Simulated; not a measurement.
These are results of DFT PBE, scalar-relativistic, plane waves, PAW, not measurements. Each cell gets a short relaxation within its symmetry: 420 eV, a coarse mesh through Γ, smearing of 0.2 eV, at most 16 steps to 0.08 eV/Å and 0.8 GPa. No spin polarisation. Energies are free energies per atom, good to about 0.1 eV/atom between metallic cells, end volumes are rough, and groups of ends are read at 0.1 Å.

Two trial cells of Si₄Mo₃, not yet relaxed:

A.

```yaml
crystal:
  lattice:
    - [4.76389, 0.00000, 0.00000]
    - [-2.38195, 4.12565, 0.00000]
    - [0.00000, 0.00000, 5.93621]
  atoms:
    - { symbol: Si, position: [0.33333, 0.66667, 0.18911] }
    - { symbol: Si, position: [0.66667, 0.33333, 0.18911] }
    - { symbol: Si, position: [0.66667, 0.33333, 0.81089] }
    - { symbol: Si, position: [0.33333, 0.66667, 0.81089] }
    - { symbol: Mo, position: [0.33333, 0.66667, 0.50000] }
    - { symbol: Mo, position: [0.66667, 0.33333, 0.50000] }
    - { symbol: Mo, position: [0.00000, 0.00000, 0.50000] }
```

B.

```yaml
crystal:
  lattice:
    - [4.49619, 0.00000, 0.00000]
    - [-2.24810, 3.89382, 0.00000]
    - [0.00000, 0.00000, 6.92348]
  atoms:
    - { symbol: Si, position: [0.33333, 0.66667, 0.77833] }
    - { symbol: Si, position: [0.33333, 0.66667, 0.22167] }
    - { symbol: Si, position: [0.66667, 0.33333, 0.22167] }
    - { symbol: Si, position: [0.66667, 0.33333, 0.77833] }
    - { symbol: Mo, position: [0.50000, 0.00000, 0.00000] }
    - { symbol: Mo, position: [0.00000, 0.50000, 0.00000] }
    - { symbol: Mo, position: [0.50000, 0.50000, 0.00000] }
```

Problem. Which is lower as given, and which after relaxing?

Solution. As given, A is lower by 2.42 eV/atom. Relaxed, B is lower by 0.28 eV/atom, so the order turns round. A goes from P6/mmm at 16.7 Å³/atom to P6/mmm at 19.6 Å³/atom and gains 1.82 eV/atom. B goes from P6/mmm at 17.3 Å³/atom to P6/mmm at 22.5 Å³/atom and gains 4.52 eV/atom. The closest pair in A goes from Si–Mo at 1.85 Å to Mo–Mo and Si–Si at 2.59 Å. The closest pair in B goes from Si–Mo at 2.01 Å to Si–Si at 2.34 Å. At the end: counting Si atoms around Mo (those within 1.25 times the shortest such distance or 1.15 times the sum of covalent radii; the shortest distance is added where it is long for a bond; a slash parts the counts of unlike sites), A has Mo 2/12 from 3.7 Å and B has Mo 4. B holds Si–Si pairs (shortest 2.34 Å); in A the shortest Si–Si distance is 2.59 Å, near bonding range too. The lowest end among all the guesses of this search lies 1.06 eV/atom under the better of the two.

Timing: two of the runs behind this (PBE cell relaxation; inputs of 7 atoms) took 27 s of wall time each, on one thread of Intel Xeon 6975P-C (Granite Rapids). Launch command: `dft run input.yaml --threads 1 --pin off --max-ram 2560MiB --backend cpu --events-out ev --progress --plain --runs-dir out`. The hosts were shared with other jobs. The program was a development build.
